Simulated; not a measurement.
Ta-181 nuclear quadrupole resonance in Ta2O5 under strain

Cell: a COD entry, relaxed with PBE at fixed cell and then changed (z compressed by 4 %, ions relaxed).

```cif
data_structure
_symmetry_space_group_name_H-M 'P 1'
_symmetry_Int_Tables_number 1
_cell_length_a 3.6770
_cell_length_b 6.2170
_cell_length_c 7.4822
_cell_angle_alpha 90.000
_cell_angle_beta 90.000
_cell_angle_gamma 90.000
_cell_volume 171.04
loop_
_atom_site_label
_atom_site_type_symbol
_atom_site_fract_x
_atom_site_fract_y
_atom_site_fract_z
_atom_site_occupancy
Ta1 Ta 0.50000 0.50000 0.50000 1
Ta2 Ta 0.50000 0.50000 0.00000 1
Ta3 Ta 0.00000 0.00000 0.50000 1
Ta4 Ta 0.00000 0.00000 0.00000 1
O5 O 0.99886 0.67774 0.50000 1
O6 O 0.00114 0.32226 0.50000 1
O7 O 0.00114 0.67774 0.00000 1
O8 O 0.99886 0.32226 0.00000 1
O9 O 0.50000 0.50000 0.75000 1
O10 O 0.50000 0.50000 0.25000 1
O11 O 0.50000 0.00000 0.50000 1
O12 O 0.50000 0.00000 0.00000 1
O13 O 0.00000 0.00000 0.75000 1
O14 O 0.00000 0.00000 0.25000 1
```

Atoms are numbered from 1 in the order listed; like atoms form one site, named after its first atom.

Computed with an electronic-structure code: DFT, PBE, plane waves and PAW (field gradients read without the response of the frozen cores, which leaves them typically 4 to 6 % off), scalar-relativistic, 420 eV cutoff, Γ-centred 6×4×3 k-points, Fermi–Dirac smearing 0.02 eV.

Ta-181: I = 7/2, Q = 3170 mb (year-2017 value). Static lattice, zero field.

Question: At which frequencies do the Ta-181 NQR lines lie?

Answer: For I = 7/2 and η = 0 the lines are |C_Q|/14 times 1, 2 and 3; η shifts the lowest up most.

```tsv
site	atoms	V_zz (10²¹ V/m²)	C_Q (MHz)	η	line frequencies (MHz)
Ta1	1, 2	-83.6	-6411	0.84	838.5, 1078, 1270
Ta3	3, 4	57.9	4441	0.15	342.8, 626.7, 949.5
```

This high-symmetry form of Ta2O5 is unstable when cold, to bending of the straight metal–oxygen–metal chains of this idealised model. The symmetry of the cell holds that distortion back, wholly or in part, and it would change the field gradients, the more the larger the distortion. Without spin–orbit coupling the gradients at and beside Ta can be off by some per cent, at some sites by more. With a gap of 0.5 eV on this mesh, the gradients can still move by some per cent as the k-mesh gets denser. At this changed cell the PBE pressure is 22 GPa.

The relaxation (2 steps) took 22 s of wall time (22 s of CPU time) and 0.62 GiB at its peak, on 1 thread of Intel Xeon Platinum 8488C (Sapphire Rapids) (x86_64; 8 cores open to the job, memory cap 3.0 GiB, no GPU), a shared host with a load of 0.4 a core.
